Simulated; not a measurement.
# LuSe (CsCl type): equation of state, part 2 of 2

Aim: the bulk modulus of LuSe (CsCl type) from energies at several volumes around the relaxed one. The start comes from a prototype table, not from a measured structure.

DFT PBE, scalar-relativistic, plane waves, PAW. The steps go on from the part before.

**6. Volume × 1.070**

input.yaml

```yaml
crystal:
  lattice:
    - [3.5689185673, 0.0, 0.0]
    - [0.0, 3.5689185673, 0.0]
    - [0.0, 0.0, 3.5689185673]
  atoms:
    - { symbol: Lu, position: [0.0, 0.0, 0.0] }
    - { symbol: Se, position: [0.5, 0.5, 0.5] }
basis:
  ecutwfc: 420
  ecutrho_ratio: 4
kpoints:
  mp_grid: { grid: [10, 10, 10] }
hamiltonian:
  xc: pbe
scf:
  occupations: { method: gaussian, width: 0.05 }
output:
  forces: true
  stress: true
  eigenvalues: true
```

Run with:

```sh
$ dft run input.yaml --threads 2 --pin off --max-ram 2662MiB --backend cpu --events-out ev --progress --plain --runs-dir out
```

Log (excerpt; [...] marks lines left out):

```text
Warning: RAYON_NUM_THREADS=2 ignored (pool sized by the plan → 2); use --threads N
[...]
Pseudopotentials: kind: paw
Pseudopotential: Lu, paw, valence charge 25, recommended cutoff 420 eV (normal), Lu.paw
Pseudopotential: Se, paw, valence charge 16, recommended cutoff 420 eV (normal), Se.paw
Functional definition: PBE
[...]
Crystal: 2 atoms, lattice volume = 45.458 Å³
Basis set: ecut = 420 eV, 895 PW (Γ), exchange–correlation on 48×48×48 points (8 copies of the dense FFT grid, shifted against one another)
Bands: 25, of which v1, the nominal top of the filled ones, is band 21 counted from 1 (20 counted from 0)
Symmetry: 48 space group operations
Space group: Pm-3m (ITA 221), of the structure as read, at distance tolerance 3.6e-5 Å
k-points: 56 of 1000
[...]
SCF iter   1: F=—  HF=-20204.036900 eV  |F-HF|=—  |Δ(HF+E_count)|=         —  Δρ=2.56e-3  dr2=4.27e-3  ethr=1.77e-3  ⟨swp⟩=5.2  Hψ=6436  notcnv=0
[...]
SCF iter  10: F=-20204.032368 eV  HF=-20204.032368 eV  |F-HF|=1.36e-9  |Δ(HF+E_count)|=   3.55e-8  Δρ=3.05e-7  dr2=1.56e-11  ethr=7.84e-12  ⟨swp⟩=5.7  Hψ=6211  notcnv=0
[...]
SCF converged after 10 iterations
Free energy (F): -20204.032368 eV
[...]
E sigma→0 (E₀):  -20204.030919 eV
Entropy (-TS):   -0.002899 eV (-1.449 meV/atom)
Fermi energy:    14.897404 eV
[...]
--- Forces (eV/Å), atoms counted from 1 ---
  atom   1  Lu    -0.00000000    -0.00000000     0.00000000
  atom   2  Se     0.00000000     0.00000000     0.00000000
[...]
--- Stress (GPa, compression-positive) ---
       -4.806697      -0.000000       0.000000
       -0.000000      -4.806697       0.000000
        0.000000       0.000000      -4.806697
  P = ⅓ Tr σ = -4.8067 GPa (-48.067 kbar)
--- Band table (eV; the first three rows and the last of 56) ---
  k-point 0: bands = ["-42.1818", "-33.5528", "-33.5528", "-33.5528", "-33.5512", "-33.5512", "-12.7817", "-12.7817", "-12.7817", "0.0658", "9.0561", "9.0561", "9.0561", "9.0657", "9.0657", "9.0657", "9.0793", "12.6983", "12.6983", "12.6983", "13.7869", "13.7869", "14.6272", "18.5508", "18.5508"]
[...]
```

It took 3.3 s on 2 threads of Arm Neoverse V1, shared host; peak memory 0.36 GiB.

In short: volume 22.729 Å³/atom, pressure -4.81 GPa, metallic.

**7. Scaling the volume by 1.100**

input.yaml: that of step 6 with these lines changed.

```diff
@@ -2,5 +2,5 @@
   lattice:
-    - [3.5689185673, 0.0, 0.0]
-    - [0.0, 3.5689185673, 0.0]
-    - [0.0, 0.0, 3.5689185673]
+    - [3.6019659898, 0.0, 0.0]
+    - [0.0, 3.6019659898, 0.0]
+    - [0.0, 0.0, 3.6019659898]
   atoms:
```

Run with:

```sh
$ dft run input.yaml --threads 2 --pin off --max-ram 2662MiB --backend cpu --events-out ev --progress --plain --runs-dir out
```

Log (excerpt; [...] marks lines left out):

```text
Warning: RAYON_NUM_THREADS=2 ignored (pool sized by the plan → 2); use --threads N
[...]
[... 4 set-up lines as earlier in the session ...]
[...]
Crystal: 2 atoms, lattice volume = 46.732 Å³
Basis set: ecut = 420 eV, 925 PW (Γ), exchange–correlation on 50×50×50 points (8 copies of the dense FFT grid, shifted against one another)
Bands: 25, of which v1, the nominal top of the filled ones, is band 21 counted from 1 (20 counted from 0)
[... 2 set-up lines as earlier in the session ...]
k-points: 56 of 1000
[...]
SCF iter   1: F=—  HF=-20203.992731 eV  |F-HF|=—  |Δ(HF+E_count)|=         —  Δρ=2.26e-3  dr2=3.14e-3  ethr=1.77e-3  ⟨swp⟩=5.3  Hψ=6340  notcnv=0
[...]
SCF iter   8: F=-20203.987789 eV  HF=-20203.987789 eV  |F-HF|=3.52e-8  |Δ(HF+E_count)|=   2.70e-6  Δρ=5.59e-6  dr2=1.42e-8  ethr=2.44e-10  ⟨swp⟩=10.2  Hψ=10045  notcnv=0
[...]
SCF converged after 8 iterations
Free energy (F): -20203.987789 eV
[...]
E sigma→0 (E₀):  -20203.986201 eV
Entropy (-TS):   -0.003177 eV (-1.588 meV/atom)
Fermi energy:    14.447277 eV
[...]
--- Forces (eV/Å), atoms counted from 1 ---
  atom   1  Lu    -0.00000000    -0.00000000    -0.00000000
  atom   2  Se     0.00000000    -0.00000000     0.00000000
[...]
--- Stress (GPa, compression-positive) ---
       -6.355402      -0.000000      -0.000000
       -0.000000      -6.355402       0.000000
        0.000000       0.000000      -6.355402
  P = ⅓ Tr σ = -6.3554 GPa (-63.554 kbar)
--- Band table (eV; the first three rows and the last of 56) ---
  k-point 0: bands = ["-42.7255", "-33.9989", "-33.9989", "-33.9989", "-33.9974", "-33.9974", "-13.3230", "-13.3230", "-13.3230", "-0.2655", "8.5211", "8.5211", "8.5211", "8.5279", "8.5279", "8.5279", "8.5398", "12.2281", "12.2281", "12.2281", "13.3910", "13.3910", "13.9741", "17.9985", "17.9985"]
[...]
```

It took 3 s on 2 threads of Arm Neoverse V1, shared host; peak memory 0.36 GiB.

In short: volume 23.366 Å³/atom, pressure -6.36 GPa, no gap.

**8. Scaling the volume by 0.945**

input.yaml: that of step 7 with these lines changed.

```diff
@@ -2,5 +2,5 @@
   lattice:
-    - [3.6019659898, 0.0, 0.0]
-    - [0.0, 3.6019659898, 0.0]
-    - [0.0, 0.0, 3.6019659898]
+    - [3.4241489563, 0.0, 0.0]
+    - [0.0, 3.4241489563, 0.0]
+    - [0.0, 0.0, 3.4241489563]
   atoms:
```

Run with:

```sh
$ dft run input.yaml --threads 2 --pin off --max-ram 2662MiB --backend cpu --events-out ev --progress --plain --runs-dir out
```

Log (excerpt; [...] marks lines left out):

```text
Warning: RAYON_NUM_THREADS=2 ignored (pool sized by the plan → 2); use --threads N
[...]
[... 4 set-up lines as earlier in the session ...]
[...]
Crystal: 2 atoms, lattice volume = 40.147 Å³
Basis set: ecut = 420 eV, 751 PW (Γ), exchange–correlation on 48×48×48 points (8 copies of the dense FFT grid, shifted against one another)
Bands: 25, of which v1, the nominal top of the filled ones, is band 21 counted from 1 (20 counted from 0)
[... 2 set-up lines as earlier in the session ...]
k-points: 56 of 1000
[...]
SCF iter   1: F=—  HF=-20204.048565 eV  |F-HF|=—  |Δ(HF+E_count)|=         —  Δρ=3.35e-3  dr2=7.25e-3  ethr=1.77e-3  ⟨swp⟩=5.1  Hψ=6709  notcnv=0
[...]
SCF iter   8: F=-20204.044417 eV  HF=-20204.044417 eV  |F-HF|=8.39e-9  |Δ(HF+E_count)|=   8.38e-9  Δρ=5.33e-6  dr2=8.69e-9  ethr=2.16e-10  ⟨swp⟩=6.3  Hψ=7013  notcnv=0
[...]
SCF converged after 8 iterations
Free energy (F): -20204.044417 eV
[...]
E sigma→0 (E₀):  -20204.043125 eV
Entropy (-TS):   -0.002585 eV (-1.293 meV/atom)
Fermi energy:    17.027090 eV
[...]
--- Forces (eV/Å), atoms counted from 1 ---
  atom   1  Lu    -0.00000000     0.00000000    -0.00000000
  atom   2  Se     0.00000000    -0.00000000     0.00000000
[...]
--- Stress (GPa, compression-positive) ---
        5.232816      -0.000000       0.000000
        0.000000       5.232816       0.000000
        0.000000       0.000000       5.232816
  P = ⅓ Tr σ = 5.2328 GPa (52.328 kbar)
--- Band table (eV; the first three rows and the last of 56) ---
  k-point 0: bands = ["-39.6231", "-31.4034", "-31.4034", "-31.4034", "-31.4014", "-31.4014", "-10.2301", "-10.2301", "-10.2301", "1.6526", "11.5689", "11.5689", "11.5689", "11.5972", "11.5972", "11.5972", "11.6206", "14.9963", "14.9963", "14.9963", "15.6644", "15.6644", "17.8405", [...]
[...]
```

Wall time 2.6 s (2 threads of Arm Neoverse V1, shared host); peak memory 0.35 GiB.

In short: volume 20.074 Å³/atom, pressure 5.23 GPa, metallic.

**9. Energy and pressure against volume**

Energies have the smearing extrapolated to zero and count from the lowest point.

| volume (Å³/atom) | energy (meV/atom) | pressure (GPa) | gap (eV) |
| --- | --- | --- | --- |
| 20.074 | 17.96 | 5.23 | metal |
| 20.392 | 9.15 | 3.63 | metal |
| 20.817 | 2.13 | 1.69 | metal |
| 21.242 | 0.00 | -0.05 | metal |
| 21.667 | 2.27 | -1.62 | metal |
| 22.092 | 8.44 | -2.97 | metal |
| 22.729 | 24.06 | -4.81 | metal |
| 23.366 | 46.42 | -6.36 | metal |

volume (Å³/atom), energy (meV/atom) and a bar:
```
    20.07       18.0 ############
    20.39        9.2 ######
    20.82        2.1 #
    21.24        0.0 
    21.67        2.3 #
    22.09        8.4 #####
    22.73       24.1 ################
    23.37       46.4 ##############################
```

**10. Outcome**

The summary covers parts 1 to 2.

| quantity | value |
| --- | --- |
| V0 | 21.228 Å³/atom |
| B0 | 83 GPa |
| B0′ | 4.6 |
| scatter of the fit | 0.014 meV/atom |

What this shows: The fitted minimum lies at 21.23 Å³/atom, and the bulk modulus is 83 GPa. One per cent of compression takes about 0.83 GPa. These are values at 0 K without zero-point motion. Spin polarisation wasn't allowed in this run. Spin–orbit coupling is left out, though the cell holds Lu; it splits the 4f levels.
